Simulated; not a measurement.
**Be started in the widest void in cubic perovskite KTaO3, 41 atoms, charge +2**

All numbers come from an electronic-structure code (PAW, plane waves, no spin–orbit coupling) at the single k point (¼, ¼, ¼) without its symmetry partners. The atoms were relaxed with PBEsol in a fixed cell; other functionals are single points on those atoms unless said otherwise. The valence top and gap of the host come from its small cell on a dense mesh, with the band extrema sought between the mesh points, lined up by the mean potential, PBEsol gap 2.13 eV, HSE06 gap 3.59 eV. The charge correction uses an assumed dielectric constant of 200.

Relaxed structure:

```xyz
41
Lattice="7.9709 0.0000 0.0000 0.0000 7.9709 0.0000 0.0000 0.0000 7.9709" Properties=species:S:1:pos:R:3 pbc="T T T"
K     7.9298    0.0023    0.0024
K     7.9280    0.0037    3.9864
K     7.9279    3.9879    0.0029
K     7.6220    3.9889    3.9867
K     4.0367    0.0031    0.0032
K     4.0374    0.0027    3.9890
K     4.0376    3.9905    0.0031
K     4.3355    3.9913    3.9911
Ta    2.0074    1.9670    1.9678
Ta    2.0017    1.9642    6.0119
Ta    1.9965    6.0109    1.9624
Ta    1.9999    6.0083    6.0051
Ta    5.9942    1.9862    1.9833
Ta    5.9883    1.9833    6.0010
Ta    5.9824    6.0043    1.9844
Ta    5.9869    6.0009    6.0020
O     1.9900    2.0985    0.0020
O     1.9931    2.2627    3.9873
O     1.9922    5.8782    7.9702
O     1.9873    5.7134    3.9849
O     5.9767    1.9816    0.0001
O     5.9750    1.9750    3.9849
O     5.9758    5.9883    7.9704
O     5.9788    5.9975    3.9835
O     0.0149    1.9823    1.9813
O     0.0154    1.9790    5.9865
O     0.0159    5.9877    1.9785
O     0.0149    5.9901    5.9896
O     3.9659    1.9814    1.9804
O     3.9657    1.9845    5.9917
O     3.9666    5.9927    1.9838
O     3.9666    5.9890    5.9888
O     1.9905    0.0029    2.0949
O     1.9918    0.0005    5.8780
O     1.9932    3.9889    2.2640
O     1.9867    3.9854    5.7075
O     5.9768    0.0011    1.9798
O     5.9753    0.0000    5.9883
O     5.9755    3.9861    1.9746
O     5.9783    3.9849    5.9960
Be    1.9906    3.9847    3.9865
```

Chemical potentials μ are those of reference phases of the elements at zero temperature by the same functional (the usual solids, diamond for C, grey Sn, and the molecules H2, N2, O2, F2, Cl2, Br2 and S8).

```
functional  E(defect) − E(host) − Σ nμ + q·E_VBM (eV)  monopole (eV)  alignment (eV)  formation energy at E_F = VBM (eV)  moment (μB)                         wall time, shared host
    PBEsol                                      -3.94           0.05            0.24                               -3.65  0 (no spin)  24 s on 7 threads of Neoverse-V2 (relaxation)
     HSE06                                      -5.96           0.05            0.25                               -5.66  0 (no spin)               71 s on 7 threads of Neoverse-V2
```

**Question.** How does the monopole term follow by hand for this cubic cell?

**Answer.** q²·α·e²/(4πε₀)/(2εL) with the Madelung constant α = 2.837 and e²/4πε₀ = 14.40 eV·Å: 4 × 2.837 × 14.40 / (2 × 200 × 7.971) = 0.05 eV.

HSE06 one-electron levels near the gap (the ten most localised at most), from the host's valence top, not corrected for the charge's images:

```csv
level (eV),spin,filling,atoms sharing it,element of the atom with most weight
-0.25,both,2.00,21.2,spread
-0.21,both,2.00,20.9,spread
-0.21,both,2.00,21.2,spread
-0.11,both,2.00,10.4,O
```

All elements are taken at their own reference at once; growth conditions shift these energies, within the limits that competing phases set.

The ideal cubic host may itself distort, and that gain is in these energies.

One k point and a cell of this size can leave errors of several tenths of an eV in such numbers.
